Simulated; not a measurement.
Simulated. Plane-wave DFT: an element X is put into a periodic supercell of the crystal below and the atoms relax. X is one of the candidates, and is told by the neutral defect's formation energy over the elements (uncorrected), its moments where the run had spin, and its relaxed neighbours, eight at most.

```
cell
1.0
     4.0885    0.0000    0.0000
     0.0000    4.0885    0.0000
     0.0000    0.0000    4.0885
Lu Pd
1 3
Direct
  0.0000 0.0000 0.0000
  0.0000 0.5000 0.5000
  0.5000 0.5000 0.0000
  0.5000 0.0000 0.5000
```

| quantity | value |
| --- | --- |
| host atoms in supercell | 32 |
| functional | PBE |
| wave cutoff | 420 eV |
| k mesh | 3, 3, 3 |
| k shift | 0, 0, 0 mesh steps |
| gaussian smearing | 0.05 eV |
| start displacement | 0 angstrom |
| electrons started on | no chosen atoms |
| candidate elements | Cl, Fe, Br, Y, Nb, Ba |
| found formation energy | 1.225 eV |
| found largest move from host sites | 0.07 angstrom |

```json
{"supercell vector": "A", "supercell times a (host cell vectors)": "0", "supercell times b (host cell vectors)": "2", "supercell times c (host cell vectors)": "0"}
{"supercell vector": "B", "supercell times a (host cell vectors)": "0", "supercell times b (host cell vectors)": "0", "supercell times c (host cell vectors)": "-2"}
{"supercell vector": "C", "supercell times a (host cell vectors)": "-2", "supercell times b (host cell vectors)": "0", "supercell times c (host cell vectors)": "0"}
```

```json
{"change element": "X", "change kind": "on Lu", "change place a (host cell vectors)": "0", "change place b (host cell vectors)": "0", "change place c (host cell vectors)": "-1"}
```

| found neighbour element | found neighbour distance (angstrom) |
| --- | --- |
| Pd | 2.821 |
| Pd | 2.821 |
| Pd | 2.821 |
| Pd | 2.821 |
| Pd | 2.821 |
| Pd | 2.821 |
| Pd | 2.821 |
| Pd | 2.821 |

Q: Which element is X?

A: Nb.

Caveats: the atoms kept the symmetry of the start, so a distorted state could lie lower; the supercell is small.

Wall-clock times: PBE cell relaxation (4 atoms), 2.3 s; PBE single point (32 atoms), 3.4 s; PBE relaxation (32 atoms), 16 s. They ran on 8 threads of AMD EPYC 9R45 (Zen 5). Launch command: `dft run input.yaml --threads 8 --pin off --max-ram 14336MiB --backend cpu --events-out ev --progress --plain --runs-dir out`. This isn't a like-for-like benchmark. The machines were shared with other jobs. The program was a development build.
